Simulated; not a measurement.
Wurtzite ZnSe, relaxed with r2SCAN in a plane-wave code. It is hexagonal, P6_3mc (No. 186); a = 4.000 Å, c = 6.569 Å in the conventional setting, 22.75 Å³ an atom. Around Zn lie 4 Se at 2.45–2.46 Å; around Se lie 4 Zn at 2.45–2.46 Å.

The axes x, y and z are those of this cell:
```yaml
crystal:
  lattice:
    - [3.99978, 0.00000, 0.00000]
    - [-1.99989, 3.46391, 0.00000]
    - [0.00000, 0.00000, 6.56950]
  atoms:
    - { symbol: Zn, position: [0.33333, 0.66667, 0.00047] }
    - { symbol: Zn, position: [0.66667, 0.33333, 0.50047] }
    - { symbol: Se, position: [0.33333, 0.66667, 0.37453] }
    - { symbol: Se, position: [0.66667, 0.33333, 0.87453] }
```

Unstrained: The PBE gap is direct at Γ: 1.333 eV. The r2SCAN gap is direct at Γ: 1.920 eV. The HSE06 gap is direct at Γ: 2.461 eV. Meshes: PBE 12×12×4, r2SCAN 12×12×4, HSE06 6×6×4. Strains are changes of length per length. After each strain the atoms were relaxed again with r2SCAN within the symmetry that the strain leaves, so tilts or polar shifts that break it weren't tested; points keep the names that they have in the unstrained zone. (Simulation; spin polarisation is off.)

Question: Estimate what isotropic +1.5 % on every length does to the gap.

Answer: PBE: the gap goes from 1.333 to 1.152 eV (-0.181 eV); with r2SCAN the top three valence levels at Γ, grouped 2+1 from the top over 91 meV, become 2+1 over 83 meV. r2SCAN: the gap goes from 1.920 to 1.725 eV (-0.195 eV). HSE06: the gap goes from 2.461 to 2.256 eV (-0.205 eV). The r2SCAN energy rises by 8.9 meV an atom.

Question: Estimate what epitaxial +5.0 % in the xy plane, free normal strain -2.71 % does to the gap.

Answer: PBE: the gap goes from 1.333 to 0.959 eV (-0.374 eV); with r2SCAN the top three valence levels at Γ, grouped 2+1 from the top over 91 meV, become 1+2 over 209 meV. r2SCAN: the gap goes from 1.920 to 1.517 eV (-0.403 eV). HSE06: the gap goes from 2.461 to 2.031 eV (-0.430 eV). The r2SCAN energy rises by 43.2 meV an atom.

Question: Apply epitaxial +1.0 % in the xy plane, free normal strain -0.53 %. How far does the gap move, against the unstrained cell?

Answer: PBE: the gap goes from 1.333 to 1.309 eV (-0.024 eV); with r2SCAN the top three valence levels at Γ, grouped 2+1 from the top over 91 meV, become 2+1 over 7 meV. r2SCAN: the gap goes from 1.920 to 1.895 eV (-0.025 eV). HSE06: the gap goes from 2.461 to 2.433 eV (-0.028 eV). The r2SCAN energy rises by 1.9 meV an atom.

Question: Apply uniaxial -5.0 % along z, other directions held. How far does the gap move, against the unstrained cell?

Answer: PBE: the gap goes from 1.333 to 1.490 eV (+0.157 eV); with r2SCAN the top three valence levels at Γ, grouped 2+1 from the top over 91 meV, become 1+2 over 177 meV. r2SCAN: the gap goes from 1.920 to 2.092 eV (+0.172 eV). HSE06: the gap goes from 2.461 to 2.633 eV (+0.172 eV). The r2SCAN energy rises by 24.1 meV an atom.

The runs are scalar-relativistic, without spin-orbit coupling.

The meshes of the hybrids are coarse, so their gaps aren't converged to the digits shown.

The splittings at Γ are without spin-orbit coupling, which regroups them where it is of like size or larger.

Wall-clock times with 4 atoms in the input: PBE single point (5 runs), 4.6 to 6.3 s each; r2SCAN single point (5 runs), 11 to 13 s each; HSE06 single point (5 runs), 1.9 to 2.4 min each. They ran on 2 threads of Intel Xeon 6975P-C (Granite Rapids). Launch command: `dft run input.yaml --threads 2 --pin off --max-ram 2211MiB --backend cpu --events-out ev --progress --plain --runs-dir out`. Each time covers all that its run computed. The hosts were shared, and the program was a development build.
